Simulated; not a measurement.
181Ta NMR of the central transition in LiTaO₃

Cell: an entry of the Crystallography Open Database (COD) whose atoms were relaxed with PBE, the cell held.

Space group R3c:H (No. 161); a = 5.1533, c = 13.7806 Å, γ = 120.00°.

| site | Wyckoff | site symmetry | x | y | z |
| --- | --- | --- | --- | --- | --- |
| Li | 6a | 3. | 0.0000 | 0.0000 | 0.7129 |
| Ta | 6a | 3. | 0.0000 | 0.0000 | 0.9949 |
| O | 18b | 1 | 0.6770 | 0.7119 | 0.5922 |

One atom of each set is listed; the run and its k-mesh use a cell of 10 atoms with edges of 5.47, 5.47, 5.47 Å.

Method: Kohn–Sham DFT, r2SCAN, plane waves and PAW, scalar-relativistic, 500 eV cutoff, Γ-centred 7×7×7 k-points, Fermi–Dirac smearing 0.02 eV.

181Ta has I = 7/2 and Q = 3170 mb (Pyykkö 2018); at 35.2 T its Larmor frequency is ν₀ = 181.7 MHz (from the bare nuclear moment; shielding lowers the observed one by a per cent or two). Only the quadrupole interaction is simulated: positions count from each site's isotropic chemical shift, and shift anisotropy, dipolar and J coupling are left out.

Q: Simulate the second-order pattern (static powder, Gaussian broadening 500 kHz) of site Ta (6 O at 1.92–2.07 Å).

A: The calculation gives C_Q = 352 MHz and η = 0.00, so ν_Q = 25.1 MHz and the centre of gravity lies at -9556 ppm (-1737 kHz).

(offset (kHz), height): (-6380.6, 1), (-6118.3, 18), (-5856.0, 71), (-5593.7, 100), (-5331.5, 79), (-5069.2, 60), (-4806.9, 50), (-4544.6, 44), (-4282.4, 41), (-4020.1, 38), (-3757.8, 36), (-3495.5, 34), (-3233.3, 33), (-2971.0, 32), (-2708.7, 31), (-2446.4, 30), (-2184.2, 30), (-1921.9, 29), (-1659.6, 29), (-1397.3, 29), (-1135.1, 29), (-872.8, 28), (-610.5, 28), (-348.2, 28), (-85.9, 26), (176.3, 23), (438.6, 23), (700.9, 23), (963.2, 24), (1225.4, 25), (1487.7, 27), (1750.0, 29), (2012.3, 32), (2274.5, 35), (2536.8, 42), (2799.1, 55), (3061.4, 71), (3323.6, 50), (3585.9, 13), (3848.2, 1)

An axis of threefold or higher order runs through Ta, so V_zz lies along it and η is zero.

Without spin–orbit coupling the gradients at and beside Ta can be off by some per cent, at some sites by more. With these PAW files V_zz is typically within 2 to 3 % of all-electron values, but misses above 10 % occur on Ta.

Run time: the run behind this (10 atoms in its input) took 9.1 s (wall time) on 4 threads of Intel Xeon 6975P-C (Granite Rapids), with a peak memory of 0.81 GiB. Command: `dft run input.yaml --threads 4 --pin off --max-ram 8192MiB --backend cpu --events-out ev --progress --plain --runs-dir out`. The host was shared with other jobs. The program was a development build.
